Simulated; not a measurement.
## EuCl2: relaxation

The input file (plane waves):

```yaml
crystal:
  lattice:
    - [3.45390636, 3.45390636, 0.0]
    - [-3.45390636, 3.45390636, 0.0]
    - [0.0, 0.0, 6.90781273]
  atoms:
    - { symbol: Eu, position: [0.0, 0.0, 0.0], spin: 7.0 }
    - { symbol: Eu, position: [0.5, 0.5, 0.5], spin: 7.0 }
    - { symbol: Cl, position: [0.5, 0.0, 0.25] }
    - { symbol: Cl, position: [0.0, 0.5, 0.75] }
    - { symbol: Cl, position: [0.5, 0.0, 0.75] }
    - { symbol: Cl, position: [0.0, 0.5, 0.25] }
kpoints:
  mp_grid: { grid: [5, 5, 4], shift: [0, 0, 0] }
magnetization:
  spin_polarized: true
scf:
  occupations: { method: gaussian, width: 0.0542 }
  lower_state_search: "off"
hamiltonian:
  pseudopotentials: { kind: paw }
  xc: pbesol
  hubbard:
    projectors: all-electron-ortho-atomic
    sites: [{ species: Eu, l: f, u_eff: 6.55 }]
basis:
  ecutwfc: 420
  fft_grid_basis: typed
relax:
  max_steps: 40
  cell: { p_target: 0.0 }
  f_tol: 0.03
output:
  forces: true
  stress: true
  eigenvalues: true
  bader: true
  populations: true
  elf: true
  write_potential: true
  volumetric_format: npy
  dos:
    e_range: [-12, 8]
    de: 0.05
    projected: { site_lists: { Cl: [Cl], Eu: [Eu] } }
checkpoint:
  read: saved_state
```

Run with:

```bash
dft run input.yaml --threads 2 --pin off --max-ram 4096MiB --backend cpu --events-out ev --progress --plain --runs-dir out
```

Origin of the cell: a known structure type with other elements, at an estimated volume, so it need not be a known compound.

The saved state is a converged single point of the same cell, with its larger moments on Eu1 up, Eu2 up.

Excerpt of the output:

```
Eu: projections on atomic orbitals take those of the free atom [Kr 4d10] 4f7 5s2 5p6 5d0 6s2, of charge +0.00 (hamiltonian.pseudopotentials.projection_atoms); the dataset's partial waves leav […]
Cl: projections on atomic orbitals take those of the free atom [Ne] 3s2 3p5, of charge +0.00 (hamiltonian.pseudopotentials.projection_atoms); the dataset's partial waves leave at most 2.1e-7 […]
Pseudopotentials: kind: paw
Pseudopotential: Eu, paw, valence charge 17, recommended cutoff 420 eV (normal), Eu.paw
Pseudopotential: Cl, paw, valence charge 7, recommended cutoff 420 eV (normal), Cl.paw
Functional definition: PBEsol
  exchange = pbesol_x
  correlation = pbesol_c
Crystal: 6 atoms, lattice volume = 164.813 Å³
Basis set: ecut = 420 eV, 3243 PW (Γ), exchange–correlation on 72×72×96 points (8 copies of the dense FFT grid, shifted against one another)
Bands: 46, of which v1, the nominal top of the filled ones, is band 31 counted from 1 (30 counted from 0)
Symmetry: 32 space group operations
Space group: Fm-3m (ITA 225), of the structure as read, at distance tolerance 5.5e-5 Å
[… 10 lines left out …]
Starting moments: Σ|m| = 14 μB on 2 of 6 sites; this step starts from the density that it was given
Functional: x = pbesol(κ = 0.804, μ = 0.123457), c = pbesol(β = 0.046)
SCF iter   1: F=—  HF=-21586.159351 eV  Δρ=3.62e-3  dr2=1.40e-2  dr2_m=5.14e-3  M=14.000 μB ∫|m|=14.179 μB
SCF iter   2: F=—  HF=-21586.170896 eV  Δρ=1.62e-3  dr2=2.04e-3  dr2_m=1.08e-3  M=14.000 μB ∫|m|=14.182 μB  defer=2
SCF iter   3: F=—  HF=-21586.183109 eV  Δρ=7.10e-4  dr2=1.46e-4  dr2_m=3.00e-4  M=14.000 μB ∫|m|=14.184 μB  defer=9
SCF iter   4: F=—  HF=-21586.190012 eV  Δρ=3.20e-4  dr2=6.50e-6  dr2_m=1.31e-4  M=14.000 μB ∫|m|=14.185 μB  defer=13
SCF iter   5: F=—  HF=-21586.195206 eV  Δρ=4.49e-5  dr2=3.43e-6  dr2_m=7.24e-7  M=14.000 μB ∫|m|=14.189 μB  defer=13
SCF iter   6: F=—  HF=-21586.195240 eV  Δρ=4.06e-5  dr2=1.43e-6  dr2_m=4.34e-7  M=14.000 μB ∫|m|=14.189 μB  defer=13
SCF iter   7: F=—  HF=-21586.195259 eV  Δρ=2.81e-5  dr2=6.42e-7  dr2_m=2.30e-7  M=14.000 μB ∫|m|=14.189 μB  defer=13
SCF iter   8: F=-21586.195279 eV  HF=-21586.195279 eV  Δρ=4.73e-6  dr2=1.88e-8  dr2_m=1.65e-8  M=14.000 μB ∫|m|=14.190 μB
relax step   1: F+E_penalty+E_count = -21586.195279 eV  Δ(F+E_penalty+E_count) = +0.000e0 eV  max|allowed force component| = 4.770e-18 eV/Å  Δτ_max = 0.0000 Å  P = -0.582 GPa  Ω = 164.813 Å³ […]
relax step   2: F+E_penalty+E_count = -21586.200617 eV  Δ(F+E_penalty+E_count) = -5.338e-3 eV  max|allowed force component| = 8.963e-18 eV/Å  Δτ_max = 0.0000 Å  P = +0.063 GPa  Ω = 162.106 Å³ […]
relax step   3: F+E_penalty+E_count = -21586.200581 eV  Δ(F+E_penalty+E_count) = +3.604e-5 eV  max|allowed force component| = 1.952e-18 eV/Å  Δτ_max = 0.0000 Å  P = -0.003 GPa  Ω = 162.368 Å³ […]
relax step   4: F+E_penalty+E_count = -21586.199813 eV  Δ(F+E_penalty+E_count) = +7.676e-4 eV  max|allowed force component| = 9.758e-19 eV/Å  Δτ_max = 0.0000 Å  P = -0.003 GPa  Ω = 162.368 Å³  stress off target by 3.37e-3 GPa […]
SCF 4 converged in 6 iterations: F = -21586.199813 eV  dr2 = 4.41e-11
basis re-selected at this cell: Δ(F+E_penalty+E_count) = +7.676e-4 eV, ΔP = -0.001 GPa vs the last step (what re-selecting the basis moved, of the pressure what is left beyond the Pulay corre […]
SCF converged after 6 iterations
Magnetization: 14.0000 μB (38.0000 up, 24.0000 down)
Absolute magnetization: 14.1891 μB (∫|ρ↑−ρ↓|, with the PAW one-centre terms)
Spin contamination: 0.0128 ħ² per cell (⟨S²⟩ above its minimum at these occupations)
Per-site moments (μB) at R_I (Å): [(6.884553, 1.227727), (6.884553, 1.227727), (-0.017943, 1.227727), (-0.017943, 1.227727), (-0.017943, 1.227727), (-0.017943, 1.227727)]
Free energy (F): -21586.199813 eV
Harris-Foulkes:  -21586.199813 eV  (|F-HF|=1.02e-10)
Internal energy: -21586.199813 eV  (E = F + TS)
E sigma→0 (E₀):  -21586.199813 eV
Fermi energy:    7.588808 eV
--- Per-component energies (eV) ---
  E_band       = -173.855235
  E_kinetic    = 1343.048230
  E_local      = -5484.667982  (includes V_loc(G=0)·N_el)
  E_nonlocal   = 1089.380389
  E_hartree    = 2132.865409
  E_xc         = -774.020833
  E_vxc        = -888.102261  (∫ρ·V_xc dr)
  E_hubbard    = 0.145952  (on-site DFT+U / exact-exchange correction)
  E_vhub       = -45.608733  (the Hubbard potential's part of the band-sum identity)
  E_paw        = -15153.855414  (= ΣΔE_a)
  E_vpaw       = -453.636370  (= ΣTr[D̂ρ^β])
  E_aug_tail   = 0.000378  (compensation charges beyond the density's cutoff)
  E_ewald      = -4740.583334
  E_core_change = 1.487391  (= ΣΔE_core)
  E_smearing   = -0.000000  (= −TS)
  Σ components = -21586.199813   (vs F -21586.199813, Δ=0.00e0)
--- Forces (eV/Å), atoms counted from 1 ---
  atom   1  Eu     0.000000    -0.000000     0.000000
  atom   2  Eu     0.000000    -0.000000     0.000000
  atom   3  Cl     0.000000    -0.000000     0.000000
  atom   4  Cl     0.000000    -0.000000     0.000000
  atom   5  Cl    -0.000000     0.000000    -0.000000
  atom   6  Cl    -0.000000     0.000000    -0.000000
  max |Σ_I F_I| component: 1.30e-18 eV/Å
--- Stress (GPa, compression-positive) ---
       -0.003367      -0.000000       0.000000
        0.000000      -0.003367       0.000000
        0.000000       0.000000      -0.003316
  P = ⅓ Tr σ = -0.0034 GPa (-0.034 kbar)
Occupation matrices written to <dir>
--- Relaxed structure (3 steps of the walk, 3 accepted, 1 SCFs on fresh bases) ---
  F+E_penalty+E_count = -21586.199813 eV   max|allowed force component| = 9.758e-19 eV/Å   (the final SCF, on the basis selected at the relaxed cell)
  cell:  # Å, volume = 162.3683 Å³
    - [3.436737, 3.436737, 0.0]
    - [-3.436737, 3.436737, 0.0]
    - [0.0, 0.0, 6.873514]
  atoms:
    - { symbol: Eu, position: [0.0, 0.0, 0.0] }
    - { symbol: Eu, position: [0.500000, 0.500000, 0.500000] }
    - { symbol: Cl, position: [0.500000, 0.0, 0.250000] }
    - { symbol: Cl, position: [0.0, 0.500000, 0.750000] }
    - { symbol: Cl, position: [0.500000, 0.0, 0.750000] }
    - { symbol: Cl, position: [0.0, 0.500000, 0.250000] }
--- Löwdin populations: 6 sites ---
  site symbol       q [e]    m [muB]
     0     Eu     16.5084     7.0353
     1     Eu     16.5084     7.0353
     2     Cl      7.2212    -0.0215
     3     Cl      7.2212    -0.0215
     4     Cl      7.2212    -0.0215
     5     Cl      7.2212    -0.0215
  spilling = 0.001586 (of n_electrons = 62.000000)
--- Bader charges: 6 sites ---
  site symbol  charge [e]  shift [e]    m [muB]
     0     Eu      1.5486     0.0000     6.9714
     1     Eu      1.5486     0.0000     6.9714
     2     Cl     -0.7743     0.0000     0.0143
     3     Cl     -0.7743     0.0000     0.0143
     4     Cl     -0.7743     0.0000     0.0143
     5     Cl     -0.7743     0.0000     0.0143
  estimated error of the sums over rays = 5.4e-4 e
```

Before:

Space group Fm-3m (No. 225); the run's cell has a = 4.885 Å, b = 4.885 Å, c = 6.908 Å, α = 90.00°, β = 90.00°, γ = 90.00°. Shortest distances: Cl–Eu 2.99 Å, Cl–Cl 3.45 Å.

The relaxed structure.

Space group Fm-3m (No. 225); the run's cell has a = 4.860 Å, b = 4.860 Å, c = 6.874 Å, α = 90.00°, β = 90.00°, γ = 90.00°. Shortest distances: Cl–Eu 2.98 Å, Cl–Cl 3.44 Å.

| Item | Value |
| --- | --- |
| Free energy lowered by | 0.8 meV/atom |
| Volume change | -1.48 % |
| Final pressure | 0.00 GPa |
| Relaxation steps listed | 4 |
| Gap on the mesh | 3.68 eV |
| Site moments at the end (small spheres, which read low) | Eu1 +6.9, Eu2 +6.9 μB |
| Total moment | 14.00 μB |

Caveats: no spin-orbit coupling, though heavy elements are present; the magnetic state was chosen at the start cell and may not be the lowest after relaxing; the relaxation held the start's symmetry, so the end may be a saddle point.

Time: 40 s of wall time on 2 CPU thread(s) of a shared host, from a saved density.
